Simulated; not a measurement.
The elements of this relaxed trial crystal are hidden behind letters.

```
lattice vectors (Å)
  -3.7782    3.7782    2.4619
   3.7782   -3.7782    2.4619
   3.7782    3.7782   -2.4619
fractional positions
X 0.6870 0.1033 0.7903
X 0.8967 0.6870 0.5838
X 0.3130 0.8967 0.2097
X 0.1033 0.3130 0.4162
X 0.5000 0.5000 0.0000
Z 0.0000 0.0000 0.0000
```

Theory: DFT PBE, scalar-relativistic, plane waves, PAW. The final run on the 6-atom cell used 420 eV, a Γ-centred 8×8×8 mesh, 0.10 eV smearing and no spin polarisation.

```
Space group                              : I4/m (No. 87)
Conventional cell                        : a = 7.556 Å, c = 4.924 Å
Volume per atom                          : 23.43 Å³
Density                                  : 3.03 g/cm³
Formation energy                         : −0.53 eV/atom
Gap on the 8×8×8 mesh of the 6-atom cell : 0 eV (a metal)
```

Energies are uncorrected and count from the elements' standard states at the same level.

**Question.** X is a d-block element of period 4 and Z is a p-block element of period 3. Which elements are they?

**Answer.** X = Sc, Z = S, so the formula is Sc5S. Density times volume gives a mean mass of 3.03 × 23.43/1.6605 = 42.8 u per atom, and this set has 42.8 u. Among the elements that the hints allow, noble gases aside, only these give it. Sc on a site of symmetry m is surrounded by 1 S at 2.49 Å and 12 Sc at 3.23–3.52 Å; Sc on a site of symmetry 4/m is surrounded by 2 S at 2.46 Å and 12 Sc at 3.31–3.50 Å; around S lie 6 Sc at 2.46–2.49 Å.

A later test with randomly moved atoms came back to the same energy, though modes that don't fit the test's cell weren't probed. Another cell of the same search, in P-3m1, lies 31 meV/atom lower, so this cell isn't the stable form at this level.

Wall-clock times with 6 atoms in the input, where recorded: PBE single point, 17 s; PBE cell relaxation (3 runs), 18 s to 1.9 min each. They ran on one thread of Intel Xeon Platinum 8488C (Sapphire Rapids). Launch command: `dft run input.yaml --threads 1 --pin off --max-ram 2560MiB --backend cpu --events-out ev --progress --plain --runs-dir out`. This isn't a like-for-like benchmark. The hosts were shared, and the program was a development build.
